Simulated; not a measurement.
The elements of this relaxed trial crystal are hidden behind letters.

```
lattice vectors (Å)
   6.2507    0.0000    0.0000
  -3.1253    5.4132    0.0000
   0.0000    0.0000    7.7364
fractional positions
X 0.3333 0.6667 0.6589
X 0.6667 0.3333 0.3411
X 0.0000 0.0000 0.0000
Z 0.3333 0.6667 0.1379
Z 0.6667 0.3333 0.8621
```

Computed with DFT PBE, scalar-relativistic, plane waves, PAW. Cutoff 420 eV, Γ-centred 6×6×4 mesh (5-atom cell), Gaussian smearing of 0.10 eV, no spin polarisation.

```
Space group                              : P-3m1 (No. 164)
Conventional cell                        : a = 6.251 Å, c = 7.736 Å
Volume per atom                          : 52.35 Å³
Density                                  : 2.46 g/cm³
Energy over the elements                 : +0.19 eV/atom
Gap on the 6×6×4 mesh of the 5-atom cell : 0 eV (a metal)
```

Energies are uncorrected and count from the elements' standard states at the same level.

**Question.** X is an s-block element of period 5 and Z is a d-block element of period 4. Which elements are they?

**Answer.** X = Rb, Z = Zn, so the formula is Rb3Zn2. Density times volume gives a mean mass of 2.46 × 52.35/1.6605 = 77.6 u per atom, and this set has 77.4 u. Among the elements that the hints allow, only these give it. Rb on a site of symmetry 3m is surrounded by 1 Zn at 3.71 Å, 4 Zn at 3.94–4.03 Å and 6 Rb at 4.37–4.47 Å; Rb on a site of symmetry -3m has 6 Zn at 3.76 Å and 6 Rb at 4.47 Å; Zn has 8 Rb at 3.71–4.03 Å and 3 Zn at 4.19 Å.

A structure relaxed within its symmetry needn't be a true minimum. Another cell of the same search, in R-3c, lies 46 meV/atom lower, so this cell isn't the stable form at this level.

Cost: 3 of the runs behind this (PBE cell relaxation; inputs of 5 to 10 atoms) took 26 s to 9 min of wall time each, on one thread of Arm Neoverse V1. Launch command: `dft run input.yaml --threads 1 --pin off --max-ram 2560MiB --backend cpu --events-out ev --progress --plain --runs-dir out`. The hosts were shared with other jobs. The program was a development build.
